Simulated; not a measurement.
**HfSi: one candidate of a structure search**

Aim: relax a trial structure of HfSi and see where it ends.

Computed with an electronic-structure code (DFT PBE, scalar-relativistic, plane waves, PAW, unless a step's input says otherwise).

### Step 1. The structure to begin with

It takes space group P6/mmm (No. 191, hexagonal). Conventional cell: a = 3.503 Å, b = 3.503 Å, c = 3.816 Å, α = 90.00°, β = 90.00°, γ = 120.00°. Hf (site symmetry 6/mmm) has 2 Si at 1.91 Å as nearest neighbours. Si (site symmetry 6/mmm) is surrounded by 2 Hf at 1.91 Å.

Coordinates:

```cif
data_structure
_symmetry_space_group_name_H-M 'P6/mmm'
_symmetry_Int_Tables_number 191
_cell_length_a 3.5028
_cell_length_b 3.5028
_cell_length_c 3.8164
_cell_angle_alpha 90.000
_cell_angle_beta 90.000
_cell_angle_gamma 120.000
_cell_volume 40.55
loop_
_atom_site_label
_atom_site_type_symbol
_atom_site_symmetry_multiplicity
_atom_site_Wyckoff_symbol
_atom_site_fract_x
_atom_site_fract_y
_atom_site_fract_z
_atom_site_occupancy
Hf1 Hf 1 a 0.00000 0.00000 0.00000 1
Si1 Si 1 b 0.00000 0.00000 0.50000 1
```

Recipe of the guess: random cell by space group and Wyckoff sites (P6/mmm, No. 191). Its size is a rough estimate.

### Step 2. Probe: one point on a coarse mesh

Contents of input.yaml:

```yaml
crystal:
  lattice:
    - [3.50278608, 0.0, 0.0]
    - [-1.75139304, 3.03350173, 0.0]
    - [0.0, 0.0, 3.81637498]
  atoms:
    - { symbol: Hf, position: [0.0, 0.0, 0.0] }
    - { symbol: Si, position: [0.0, 0.0, 0.5] }
basis:
  ecutwfc: 420
kpoints:
  mp_grid: { grid: [6, 6, 4] }
hamiltonian:
  xc: pbe
scf:
  occupations: { method: gaussian, width: 0.1 }
  lower_state_search: "off"
output:
  forces: true
  stress: true
  eigenvalues: true
```

Run with:

```console
$ dft run input.yaml --threads 1 --pin off --max-ram 2560MiB --backend cpu --events-out ev --progress --plain --runs-dir out
```

What it wrote (excerpt; [...] marks lines left out):

```text
[...]
SCF converged after 7 iterations
Free energy (F): -16347.466583 eV
[...]
E sigma→0 (E₀):  -16347.460581 eV
Entropy (-TS):   -0.012003 eV (-6.001 meV/atom)
Fermi energy:    13.172305 eV
[...]
--- Forces (eV/Å), atoms counted from 1 ---
  atom   1  Hf     0.00000000    -0.00000000     0.00000000
  atom   2  Si    -0.00000000     0.00000000     0.00000000
[...]
--- Stress (GPa, compression-positive) ---
       -9.077914       0.000000      -0.000000
        0.000000      -9.077914       0.000000
       -0.000000       0.000000     209.786415
  P = ⅓ Tr σ = 63.8769 GPa (638.769 kbar)
--- Band table (eV; the first three rows and the last of 21) ---
  k-point 0: bands = ["-48.0440", "-17.9597", "-16.5231", "-16.5231", "1.8579", "1.9180", "1.9180", "2.0344", "2.0344", "2.0638", "2.0986", "3.7011", "10.5389", "14.8187", "14.8187", "14.9364", "14.9364", "16.8914", "17.2806"]
[...]
```

Wall time 1.5 s (1 thread of Arm Neoverse V1, shared host); peak memory 0.29 GiB.

From the probe: pressure 63.9 GPa, largest force 0.00 eV/Å, gap on this mesh none (metal). A guess like this is first relaxed loosely on the coarse mesh.

### Step 3. Coarse relaxation

input.yaml, as its differences from that of step 2:

```diff
@@ -21 +21,6 @@
   eigenvalues: true
+relax:
+  adjacent_minimum: "off"
+  f_tol: 0.04
+  max_steps: 70
+  cell: { stress_tol: 0.4 }
```

Run with:

```console
$ dft run input.yaml --threads 1 --pin off --max-ram 2560MiB --backend cpu --events-out ev --progress --plain --runs-dir out
```

What it wrote:

```text
Warning: RAYON_NUM_THREADS=1 ignored (pool sized by the plan → 1); use --threads N
Engine: dft, aarch64-unknown-linux-gnu
Pseudopotentials: kind: paw
Pseudopotential: Hf, paw, valence charge 26, recommended cutoff 420 eV (normal), Hf.paw
Pseudopotential: Si, paw, valence charge 4, recommended cutoff 420 eV (normal), Si.paw
Functional definition: PBE
  parameter kappa = 0.804
  parameter beta = 0.06672455060314922
  exchange = pbe_x(kappa = kappa, mu = beta*pi^2/3)
  correlation = pbe_c(beta = beta)
Crystal: 2 atoms, lattice volume = 40.552 Å³
Basis set: ecut = 420 eV, 787 PW (Γ), exchange–correlation on 48×48×54 points (8 copies of the dense FFT grid, shifted against one another)
Bands: 19, of which v1, the nominal top of the filled ones, is band 15 counted from 1 (14 counted from 0)
Symmetry: 24 space group operations
Space group: P6/mmm (ITA 191), of the structure as read, at distance tolerance 3.4e-5 Å
k-points: 21 of 144
Non-local potential: Hf, projectors of the file, l = 0: 3, l = 1: 2, l = 2: 2, l = 3: 3
Non-local potential: Si, projectors of the file, l = 0: 2, l = 1: 2, l = 2: 2
PAW form: soft (Blöchl's): semilocal exchange-correlation on the pseudo side does not see the compensation charge
PAW one-centre angular grid: Hf, 590 points (default); XC on 64 Gauss nodes
PAW one-centre angular grid: Si, 110 points (default); XC on 64 Gauss nodes
Initial density: superposition of atomic densities (neutral atoms: chi_scale 0, normalization atom), corrected by the library's trained network
Initial wavefunctions: pseudopotential atomic-orbital guess
Functional: x = pbe(κ = 0.804, μ = 0.2195149727645171), c = pbe(β = 0.06672455060314922)
SCF iter   1: F=—  HF=-16347.525643 eV  |F-HF|=—  |Δ(HF+E_count)|=         —  Δρ=1.75e-2  dr2=1.72e-1  ethr=1.77e-3  ⟨swp⟩=5.6  Hψ=2049  notcnv=0
preconditioner: auto → none  [metal: Δε(μ)=0.078 eV  Ē_g=11.289 eV  σ=0.100 eV  W_gap=0.41  n_scr=8 (ndim 8)  ℏωp=27.4 eV  f_vac=0.000  D(μ)=2.46/eV (n_scr^D=22)  sad-step TF]
SCF iter   2: F=—  HF=-16347.485888 eV  |F-HF|=—  |Δ(HF+E_count)|=   3.98e-2  Δρ=1.03e-2  dr2=6.95e-2  ethr=5.74e-4  ⟨swp⟩=1.3  Hψ=576  notcnv=0  defer=1
SCF iter   3: F=—  HF=-16347.468042 eV  |F-HF|=—  |Δ(HF+E_count)|=   1.78e-2  Δρ=1.90e-3  dr2=1.10e-3  ethr=2.32e-4  ⟨swp⟩=2.9  Hψ=746  notcnv=0  defer=2
SCF iter   4: F=—  HF=-16347.467056 eV  |F-HF|=—  |Δ(HF+E_count)|=   9.86e-4  Δρ=1.19e-3  dr2=6.02e-4  ethr=3.67e-6  ⟨swp⟩=2.0  Hψ=714  notcnv=0  defer=2
SCF iter   5: F=—  HF=-16347.466709 eV  |F-HF|=—  |Δ(HF+E_count)|=   3.47e-4  Δρ=3.43e-4  dr2=4.24e-5  ethr=2.01e-6  ⟨swp⟩=2.0  Hψ=651  notcnv=0  defer=2
SCF iter   6: F=—  HF=-16347.466584 eV  |F-HF|=—  |Δ(HF+E_count)|=   1.24e-4  Δρ=8.82e-5  dr2=3.26e-6  ethr=1.41e-7  ⟨swp⟩=2.0  Hψ=680  notcnv=0  defer=4
SCF iter   7: F=-16347.466583 eV  HF=-16347.466583 eV  |F-HF|=5.72e-8  |Δ(HF+E_count)|=   1.77e-6  Δρ=1.42e-5  dr2=5.93e-8  ethr=3.33e-10  ⟨swp⟩=4.4  Hψ=1970  notcnv=0
SCF 1 converged in 7 iterations: F = -16347.466583 eV  dr2 = 5.93e-8
relax step   1: F+E_penalty+E_count = -16347.46658259 eV  Δ(F+E_penalty+E_count) = +0.000e0 eV  max|allowed force component| = 3.698e-32 eV/Å  Δτ_max = 0.0000 Å  P = +63.877 GPa  Ω = 40.552 Å³  (7 SCF iters, dr2 threshold 1.00e-7 eV, accepted)
Crystal: 2 atoms, lattice volume = 42.306 Å³
Basis set: ecut = 420 eV, 811 PW (Γ), exchange–correlation on 48×48×54 points (8 copies of the dense FFT grid, shifted against one another)
Initial density: handed on by an earlier stage of this run
Initial wavefunctions: those handed on with the density
iter 1 solved again at ethr=5.20e-4 eV; its pass at ethr=3.10e-3 eV (dr2=1.56e-1 eV) is discarded
SCF iter   1: F=—  HF=-16349.759021 eV  |F-HF|=—  |Δ(HF+E_count)|=         —  Δρ=1.57e-2  dr2=1.60e-1  ethr=5.20e-4  ⟨swp⟩=1.1  Hψ=2374  notcnv=0
preconditioner: auto → none  [metal: Δε(μ)=0.067 eV  Ē_g=11.184 eV  σ=0.100 eV  W_gap=0.36  n_scr=8 (ndim 8)  ℏωp=26.8 eV  f_vac=0.000  D(μ)=0.70/eV (n_scr^D=2)]
SCF iter   2: F=—  HF=-16349.692827 eV  |F-HF|=—  |Δ(HF+E_count)|=   6.62e-2  Δρ=4.90e-3  dr2=1.06e-2  ethr=5.20e-4  ⟨swp⟩=2.0  Hψ=758  notcnv=0
SCF iter   3: F=—  HF=-16349.690041 eV  |F-HF|=—  |Δ(HF+E_count)|=   2.79e-3  Δρ=2.11e-3  dr2=2.54e-3  ethr=3.52e-5  ⟨swp⟩=2.6  Hψ=805  notcnv=0
SCF iter   4: F=—  HF=-16349.689091 eV  |F-HF|=—  |Δ(HF+E_count)|=   9.51e-4  Δρ=7.60e-4  dr2=8.85e-5  ethr=8.47e-6  ⟨swp⟩=2.0  Hψ=719  notcnv=0
SCF iter   5: F=—  HF=-16349.688981 eV  |F-HF|=—  |Δ(HF+E_count)|=   1.09e-4  Δρ=2.45e-4  dr2=6.92e-6  ethr=2.95e-7  ⟨swp⟩=2.0  Hψ=649  notcnv=0
SCF iter   6: F=—  HF=-16349.688985 eV  |F-HF|=—  |Δ(HF+E_count)|=   3.72e-6  Δρ=5.46e-5  dr2=5.41e-7  ethr=2.31e-8  ⟨swp⟩=2.0  Hψ=709  notcnv=0
SCF iter   7: F=-16349.688985 eV  HF=-16349.688985 eV  |F-HF|=3.38e-9  |Δ(HF+E_count)|=   1.54e-8  Δρ=6.12e-6  dr2=7.99e-9  ethr=6.67e-10  ⟨swp⟩=6.7  Hψ=1878  notcnv=0
SCF 2 converged in 7 iterations: F = -16349.688985 eV  dr2 = 7.99e-9
relax step   2: F+E_penalty+E_count = -16349.68898499 eV  Δ(F+E_penalty+E_count) = -2.222e0 eV  max|allowed force component| = 4.365e-33 eV/Å  Δτ_max = 0.0000 Å  P = +42.307 GPa  Ω = 42.306 Å³  energy of the carried Pulay correction = -7.429e-4 eV  (7 SCF iters, dr2 threshold 2.00e-7 eV, accepted)
Crystal: 2 atoms, lattice volume = 43.492 Å³
Basis set: ecut = 420 eV, 823 PW (Γ), exchange–correlation on 48×48×54 points (8 copies of the dense FFT grid, shifted against one another)
iter 1 solved again at ethr=2.00e-4 eV; its pass at ethr=3.10e-3 eV (dr2=6.01e-2 eV) is discarded
SCF iter   1: F=—  HF=-16351.414046 eV  |F-HF|=—  |Δ(HF+E_count)|=         —  Δρ=1.10e-2  dr2=6.26e-2  ethr=2.00e-4  ⟨swp⟩=2.0  Hψ=2632  notcnv=0
preconditioner: auto → none  [metal: Δε(μ)=0.064 eV  Ē_g=11.082 eV  σ=0.100 eV  W_gap=0.33  n_scr=8 (ndim 8)  ℏωp=26.4 eV  f_vac=0.000  D(μ)=1.44/eV (n_scr^D=8)]
SCF iter   2: F=—  HF=-16351.391661 eV  |F-HF|=—  |Δ(HF+E_count)|=   2.24e-2  Δρ=4.09e-3  dr2=5.48e-3  ethr=2.00e-4  ⟨swp⟩=2.0  Hψ=569  notcnv=0
SCF iter   3: F=—  HF=-16351.390498 eV  |F-HF|=—  |Δ(HF+E_count)|=   1.16e-3  Δρ=1.37e-3  dr2=3.96e-4  ethr=1.83e-5  ⟨swp⟩=2.0  Hψ=704  notcnv=0
SCF iter   4: F=—  HF=-16351.390459 eV  |F-HF|=—  |Δ(HF+E_count)|=   3.93e-5  Δρ=2.98e-4  dr2=1.47e-5  ethr=1.32e-6  ⟨swp⟩=2.1  Hψ=657  notcnv=0
SCF iter   5: F=—  HF=-16351.390417 eV  |F-HF|=—  |Δ(HF+E_count)|=   4.17e-5  Δρ=1.34e-4  dr2=5.48e-6  ethr=4.92e-8  ⟨swp⟩=3.1  Hψ=885  notcnv=0
SCF iter   6: F=—  HF=-16351.390412 eV  |F-HF|=—  |Δ(HF+E_count)|=   4.81e-6  Δρ=2.79e-5  dr2=1.04e-7  ethr=6.67e-10  ⟨swp⟩=6.2  Hψ=2528  notcnv=0
SCF iter   7: F=-16351.390412 eV  HF=-16351.390412 eV  |F-HF|=1.52e-9  |Δ(HF+E_count)|=   1.27e-9  Δρ=2.66e-6  dr2=2.75e-9  ethr=3.46e-10  ⟨swp⟩=4.8  Hψ=1516  notcnv=0
SCF 3 converged in 7 iterations: F = -16351.390412 eV  dr2 = 2.75e-9
relax step   3: F+E_penalty+E_count = -16351.39041207 eV  Δ(F+E_penalty+E_count) = -1.701e0 eV  max|allowed force component| = 4.930e-32 eV/Å  Δτ_max = 0.0000 Å  P = +31.510 GPa  Ω = 43.492 Å³  energy of the carried Pulay correction = -1.334e-3 eV  (7 SCF iters, dr2 threshold 2.00e-7 eV, accepted)
[... from here on, the SCF cycles and remarks between the steps are left out ...]
relax step   4: F+E_penalty+E_count = -16352.85589721 eV  Δ(F+E_penalty+E_count) = -1.465e0 eV  max|allowed force component| = 3.595e-32 eV/Å  Δτ_max = 0.0000 Å  P = +23.082 GPa  Ω = 44.533 Å³  energy of the carried Pulay correction = -1.895e-3 eV  (7 SCF iters, dr2 threshold 2.00e-7 eV, accepted)
relax step   5: F+E_penalty+E_count = -16354.00627251 eV  Δ(F+E_penalty+E_count) = -1.150e0 eV  max|allowed force component| = 1.627e-29 eV/Å  Δτ_max = 0.0000 Å  P = +14.423 GPa  Ω = 45.235 Å³  energy of the carried Pulay correction = -2.372e-3 eV  (7 SCF iters, dr2 threshold 2.00e-7 eV, accepted)
relax step   6: F+E_penalty+E_count = -16354.91012410 eV  Δ(F+E_penalty+E_count) = -9.039e-1 eV  max|allowed force component| = 7.190e-32 eV/Å  Δτ_max = 0.0000 Å  P = +6.738 GPa  Ω = 45.116 Å³  energy of the carried Pulay correction = -2.656e-3 eV  (7 SCF iters, dr2 threshold 2.00e-7 eV, accepted)
relax step   7: F+E_penalty+E_count = -16355.60753943 eV  Δ(F+E_penalty+E_count) = -6.974e-1 eV  max|allowed force component| = 1.890e-31 eV/Å  Δτ_max = 0.0000 Å  P = +2.380 GPa  Ω = 43.330 Å³  energy of the carried Pulay correction = -2.529e-3 eV  (7 SCF iters, dr2 threshold 2.00e-7 eV, accepted)
relax step   8: F+E_penalty+E_count = -16355.88105867 eV  Δ(F+E_penalty+E_count) = -2.735e-1 eV  max|allowed force component| = 1.068e-31 eV/Å  Δτ_max = 0.0000 Å  P = -2.266 GPa  Ω = 43.173 Å³  energy of the carried Pulay correction = -2.812e-3 eV  (7 SCF iters, dr2 threshold 2.00e-7 eV, accepted)
relax step   9: F+E_penalty+E_count = -16355.94591949 eV  Δ(F+E_penalty+E_count) = -6.486e-2 eV  max|allowed force component| = 4.548e-30 eV/Å  Δτ_max = 0.0000 Å  P = +4.541 GPa  Ω = 38.860 Å³  energy of the carried Pulay correction = -1.707e-3 eV  (9 SCF iters, dr2 threshold 2.00e-7 eV, accepted)
relax step  10: F+E_penalty+E_count = -16355.96819278 eV  Δ(F+E_penalty+E_count) = -2.227e-2 eV  max|allowed force component| = 6.985e-32 eV/Å  Δτ_max = 0.0000 Å  P = -0.681 GPa  Ω = 40.885 Å³  energy of the carried Pulay correction = -2.369e-3 eV  (8 SCF iters, dr2 threshold 2.00e-7 eV, accepted)
relax step  11: F+E_penalty+E_count = -16355.96883529 eV  Δ(F+E_penalty+E_count) = -6.425e-4 eV  max|allowed force component| = 4.848e-31 eV/Å  Δτ_max = 0.0000 Å  P = +0.041 GPa  Ω = 40.606 Å³  energy of the carried Pulay correction = -2.274e-3 eV  (6 SCF iters, dr2 threshold 2.00e-7 eV, accepted)
relax step  12: F+E_penalty+E_count = -16356.08478365 eV  Δ(F+E_penalty+E_count) = -1.159e-1 eV  max|allowed force component| = 2.671e-31 eV/Å  Δτ_max = 0.0000 Å  P = +2.968 GPa  Ω = 40.606 Å³  stress off target by 8.09e0 GPa  SCF on the basis re-selected at this cell (its energy is not comparable with the rows above)  (7 SCF iters)
relax step  13: F+E_penalty+E_count = -16356.10746742 eV  Δ(F+E_penalty+E_count) = -2.268e-2 eV  max|allowed force component| = 3.451e-31 eV/Å  Δτ_max = 0.0000 Å  P = +0.818 GPa  Ω = 41.326 Å³  energy of the carried Pulay correction = -1.568e-4 eV  (6 SCF iters, dr2 threshold 2.00e-7 eV, accepted)
relax step  14: F+E_penalty+E_count = -16356.10987963 eV  Δ(F+E_penalty+E_count) = -2.412e-3 eV  max|allowed force component| = 6.389e-31 eV/Å  Δτ_max = 0.0000 Å  P = -0.093 GPa  Ω = 41.647 Å³  energy of the carried Pulay correction = -2.337e-4 eV  (6 SCF iters, dr2 threshold 2.00e-7 eV, accepted)
iter 1 solved again at ethr=1.88e-8 eV; its pass at ethr=3.10e-3 eV (dr2=5.64e-6 eV) is discarded
SCF iter   1: F=—  HF=-16356.110076 eV  |F-HF|=—  |Δ(HF+E_count)|=         —  Δρ=3.26e-5  dr2=9.03e-8  ethr=1.88e-8  ⟨swp⟩=3.5  Hψ=2987  notcnv=0
preconditioner: auto → Kerker (q_TF=auto, 2.583 Å⁻¹)  [metal: Δε(μ)=0.056 eV  Ē_g=10.974 eV  σ=0.100 eV  W_gap=0.29  n_scr=10 (ndim 8)  ℏωp=27.0 eV  f_vac=0.000  D(μ)=3.09/eV (n_scr^D=36)]
SCF iter   2: F=—  HF=-16356.110105 eV  |F-HF|=—  |Δ(HF+E_count)|=   2.87e-5  Δρ=2.16e-5  dr2=9.63e-8  ethr=3.01e-10  ⟨swp⟩=2.8  Hψ=774  notcnv=0
SCF iter   3: F=—  HF=-16356.110105 eV  |F-HF|=—  |Δ(HF+E_count)|=   3.71e-8  Δρ=1.16e-5  dr2=2.26e-8  ethr=3.01e-10  ⟨swp⟩=2.0  Hψ=623  notcnv=0
SCF iter   4: F=—  HF=-16356.110105 eV  |F-HF|=—  |Δ(HF+E_count)|=   1.85e-8  Δρ=3.56e-6  dr2=2.79e-9  ethr=7.55e-11  ⟨swp⟩=2.0  Hψ=678  notcnv=0
SCF iter   5: F=-16356.110105 eV  HF=-16356.110105 eV  |F-HF|=9.46e-11  |Δ(HF+E_count)|=   1.84e-9  Δρ=8.89e-7  dr2=3.00e-10  ethr=4.27e-12  ⟨swp⟩=4.7  Hψ=1525  notcnv=0
SCF 15 converged in 5 iterations: F = -16356.110105 eV  dr2 = 3.00e-10
relax step  15: F+E_penalty+E_count = -16356.11010526 eV  Δ(F+E_penalty+E_count) = -2.256e-4 eV  max|allowed force component| = 6.903e-31 eV/Å  Δτ_max = 0.0000 Å  P = -0.098 GPa  Ω = 41.647 Å³  stress off target by 2.12e-1 GPa  SCF on the basis re-selected at this cell (its energy is not comparable with the rows above)  (5 SCF iters)
basis re-selected at this cell: Δ(F+E_penalty+E_count) = -2.256e-4 eV, ΔP = -0.005 GPa vs the last step (what re-selecting the basis moved, of the pressure what is left beyond the Pulay correction that the steps carried, after the strain that the cell walked since its last selection, with what the two solves' SCF thresholds leave and, on support functions, any second-order correction that the steps lacked; it is no measure of the basis error at this ecutwfc). This SCF's stress stands 2.12e-1 GPa from its target on what of the cell is left free (relax.cell.stress_tol is 4.00e-1 GPa) and its largest allowed force component is 6.90e-31 eV/Å (relax.f_tol is 4.00e-2 eV/Å): within both
SCF converged after 5 iterations
Free energy (F): -16356.110105 eV
Harris-Foulkes:  -16356.110105 eV  (|F-HF|=9.46e-11)
Internal energy: -16356.094666 eV  (E = F + TS)
E sigma→0 (E₀):  -16356.102386 eV
Entropy (-TS):   -0.015439 eV (-7.720 meV/atom)
Fermi energy:    13.925587 eV
--- Per-component energies (eV) ---
  E_band       = -79.409167
  E_kinetic    = 464.478740
  E_local      = -7295.698297  (includes V_loc(G=0)·N_el)
  E_nonlocal   = -1218.089654
  E_hartree    = 3431.839003
  E_xc         = -355.288930
  E_vxc        = -312.855965  (∫ρ·V_xc dr)
  E_paw        = -7440.260475  (= ΣΔE_a)
  E_vpaw       = 1419.078124  (= ΣTr[D̂ρ^β])
  E_aug_tail   = 0.000007  (compensation charges beyond the density's cutoff)
  E_ewald      = -3943.075059
  E_smearing   = -0.015439  (= −TS)
  E_closure    = -0.000000  (closes the sum)
  Σ components = -16356.110105   (vs F -16356.110105, Δ=0.00e0)
--- Forces (eV/Å), atoms counted from 1 ---
  atom   1  Hf     0.00000000    -0.00000000     0.00000000
  atom   2  Si    -0.00000000     0.00000000     0.00000000
  max |Σ_I F_I| component: 1.25e-30 eV/Å
--- Stress (GPa, compression-positive) ---
       -0.040502       0.000000       0.000000
        0.000000      -0.040502       0.000000
        0.000000       0.000000      -0.212167
  P = ⅓ Tr σ = -0.0977 GPa (-0.977 kbar)
--- Band table (eV; the first three rows and the last of 21) ---
  k-point 0: bands = ["-47.7874", "-16.6388", "-15.9448", "-15.9448", "2.2312", "2.2526", "2.2615", "2.2615", "2.3038", "2.3038", "2.3691", "3.1747", "9.4507", "10.6696", "15.7467", "15.7787", "15.7787", "18.6891", "18.6891"]
  k-point 1: bands = ["-47.7874", "-16.6410", "-15.9448", "-15.9448", "2.2312", "2.2476", "2.2614", "2.2614", "2.3038", "2.3038", "2.3691", "3.4532", "8.2882", "11.0661", "15.7883", "15.7883", "16.9895", "18.4161", "18.4161"]
  k-point 2: bands = ["-47.7874", "-16.6432", "-15.9448", "-15.9448", "2.2312", "2.2439", "2.2614", "2.2614", "2.3039", "2.3039", "2.3691", "3.8079", "7.3847", "11.2133", "15.7979", "15.7979", "18.2103", "18.2103", "18.4035"]
  k-point 20: bands = ["-47.6935", "-16.6599", "-16.6599", "-16.4632", "2.2586", "2.2660", "2.2660", "2.2756", "2.2756", "2.2900", "2.3356", "9.2939", "10.8216", "10.8216", "12.2146", "13.9407", "13.9407", "16.3885", "16.3885"]
--- Relaxed structure (13 steps of the walk, 13 accepted, 2 SCFs on fresh bases) ---
  F+E_penalty+E_count = -16356.11010526 eV   max|allowed force component| = 6.903e-31 eV/Å   (the final SCF, on the basis selected at the relaxed cell)
  cell:  # Å, volume = 41.6468 Å³
    - [2.9965801203287143, -2.0423396538776753e-33, 0.0]
    - [-1.4982900601643572, 2.595114508680097, 1.452537902693599e-17]
    - [0.0, 1.8274027191600855e-17, 5.355486138783298]
  atoms:
    - { symbol: Hf, position: [6.261575416191935e-36, 7.941250643556276e-36, 0.0] }
    - { symbol: Si, position: [0.0, 0.0, 0.49999999999999994] }
```

It took 22 s on 1 thread of Arm Neoverse V1, shared host; peak memory 0.31 GiB.

The steps of the relaxation:

| step | energy from step 1 (eV/cell) | largest force component (eV/Å) | pressure (GPa) | volume (Å³) |
| --- | --- | --- | --- | --- |
| 1 | 0.0000 | 0.0000 | 63.88 | 40.55 |
| 2 | -2.2224 | 0.0000 | 42.31 | 42.31 |
| 3 | -3.9238 | 0.0000 | 31.51 | 43.49 |
| 4 | -5.3893 | 0.0000 | 23.08 | 44.53 |
| 5 | -6.5397 | 0.0000 | 14.42 | 45.24 |
| 6 | -7.4435 | 0.0000 | 6.74 | 45.12 |
| 7 | -8.1410 | 0.0000 | 2.38 | 43.33 |
| 8 | -8.4145 | 0.0000 | -2.27 | 43.17 |
| 9 | -8.4793 | 0.0000 | 4.54 | 38.86 |
| 10 | -8.5016 | 0.0000 | -0.68 | 40.89 |
| 11 | -8.5023 | 0.0000 | 0.04 | 40.61 |
| 12 | -8.6182 | 0.0000 | 2.97 | 40.61 |
| 13 | -8.6409 | 0.0000 | 0.82 | 41.33 |
| 14 | -8.6433 | 0.0000 | -0.09 | 41.65 |
| 15 | -8.6435 | 0.0000 | -0.10 | 41.65 |

Step 1 is the start. Steps 12, 15 each repeat the geometry before them on a plane-wave basis chosen anew, so the energy can jump there without any move.

|  | before | after | change |
| --- | --- | --- | --- |
| a (Å) | 3.503 | 2.997 | -14.5 % |
| b (Å) | 3.503 | 2.997 | -14.5 % |
| c (Å) | 3.816 | 5.355 | +40.3 % |
| volume (Å³/atom) | 20.28 | 20.82 | +2.7 % |
| shortest distance (Å) | 1.908 | 2.678 | +40.3 % |
| space group (0.01 Å) | P6/mmm | P6/mmm | same |

The run keeps the 24 symmetry operations of the start, so it could not have lowered the symmetry.

[end of part 1 of 2]
